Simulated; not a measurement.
## Zn₂O: start and end of a relaxation

The guess for Zn₂O was proposed by analogy with related compounds (P-3m1, No. 164). Its size is a guess.

POSCAR.start

```
Zn O
1.0
     2.95000    0.00000    0.00000
    -1.47500    2.55477    0.00000
     0.00000    0.00000    4.86000
Zn O
2 1
Cartesian
  1.4750 0.8516 3.6450
  0.0000 1.7032 1.2150
  0.0000 0.0000 0.0000
```

Theory: DFT PBE, scalar-relativistic, plane waves, PAW. Cutoff 420 eV, Gaussian smearing, Γ-centred meshes. Cell and atoms relax first on a coarse mesh, the cell is then made exact in the group found at 0.06 to 0.08 Å, and last on a converged mesh; the steps can't lower the symmetry of their start. No spin polarisation.

POSCAR.end

```
Zn O
1.0
     3.02146    0.00000    0.00000
    -1.51073    2.61666    0.00000
     0.00000    0.00000    4.62653
Zn O
2 1
Direct
  0.66667 0.33333 0.71783
  0.33333 0.66667 0.28217
  0.00000 0.00000 0.00000
```

The symmetry stays P-3m1 (No. 164). The end has the anti-cadmium iodide type. The volume per atom stays near 12.2 Å³. The shortest distance goes from 2.09 Å (Zn–O) to 2.18 Å (Zn–O).

```yaml
Volume_per_atom: 12.19 Å³
Density: 6.66 g/cm³
Formation_energy: −0.74 eV/atom
Gap_on_the_12×12×8_mesh_of_the_3-atom_cell: 0 eV (a metal)
```

Formation energies are uncorrected and refer to the elements' standard structures at the same level (O₂ as a molecule).

The last run used Gaussian smearing of 0.10 eV. A later test with randomly moved atoms came back to the same energy, though modes that don't fit the test's cell weren't probed. Another cell of the same search, in P3m1, lies 75 meV/atom lower, so this cell isn't the stable form at this level.

Wall-clock times, where recorded: PBE single point (2 runs, 3 atoms), 8.3 to 8.5 s each; PBE cell relaxation (3 runs, 3 to 6 atoms), 21 s to 5.6 min each. They ran on one thread of Intel Xeon at 2.5 GHz (Skylake/Cascade Lake). Launch command: `dft run input.yaml --threads 1 --pin off --max-ram 2560MiB --backend cpu --events-out ev --progress --plain --runs-dir out`. Each time covers all that its run computed. The hosts were shared, and the program was a development build.
